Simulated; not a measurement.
The guess for Hf₃F₂ was proposed by analogy with related compounds (P-3m1, No. 164). Its size is a guess.

```
CELL_PARAMETERS angstrom
3.20000 0.00000 0.00000
-1.60000 2.77128 0.00000
0.00000 0.00000 9.60000
ATOMIC_POSITIONS crystal
Hf 0.33333 0.66667 0.26000
Hf 0.66667 0.33333 0.74000
Hf 0.00000 0.00000 0.00000
F 0.66667 0.33333 0.38500
F 0.33333 0.66667 0.61500
```

Computed with DFT PBE, scalar-relativistic, plane waves, PAW. Cutoff 420 eV, Gaussian smearing, Γ-centred meshes. Cell and atoms relax first on a coarse mesh, the cell is then made exact in the group found at 0.06 to 0.08 Å, and last on a converged mesh; the steps can't lower the symmetry of their start. No spin polarisation.

A guess keeps its type if space group and coordination stay and the shape of the cell changes little (axis ratios within about 15 %, angles within 6°); the volume may change.

Problem. Does it keep its structure type, or change into something else?

Solution. It keeps its type. The symmetry stays P-3m1 (No. 164). The volume per atom grows by 10.0 %, from 17.0 to 18.7 Å³. The shortest distance goes from 2.20 Å (Hf–F) to 2.29 Å (Hf–F). The ratio c/a of the conventional cell changes by a factor of 1.09. Counting neighbours within 15 % of an atom's shortest distance, the start has F 3, Hf 3/12 and the end F 3, Hf 3/12.

The last run used a 12×12×4 mesh (in the run's order of axes) for its 5-atom cell and Gaussian smearing of 0.10 eV. Weakly bound directions are ill-defined at this level, which has no dispersion term. These runs have no spin–orbit coupling, which can matter for Hf. A later test with randomly moved atoms came back to the same energy, though modes that don't fit the test's cell weren't probed.

In counts of neighbours, a slash parts the counts of unlike sites.

Cost: of two of the runs behind this (PBE cell relaxation; inputs of 5 atoms), the shorter took 34 s of wall time and the longer 11 min, on one thread of Intel Xeon at 2.5 GHz (Skylake/Cascade Lake). Launch command: `dft run input.yaml --threads 1 --pin off --max-ram 2560MiB --backend cpu --events-out ev --progress --plain --runs-dir out`. The hosts were shared, and the program was a development build.
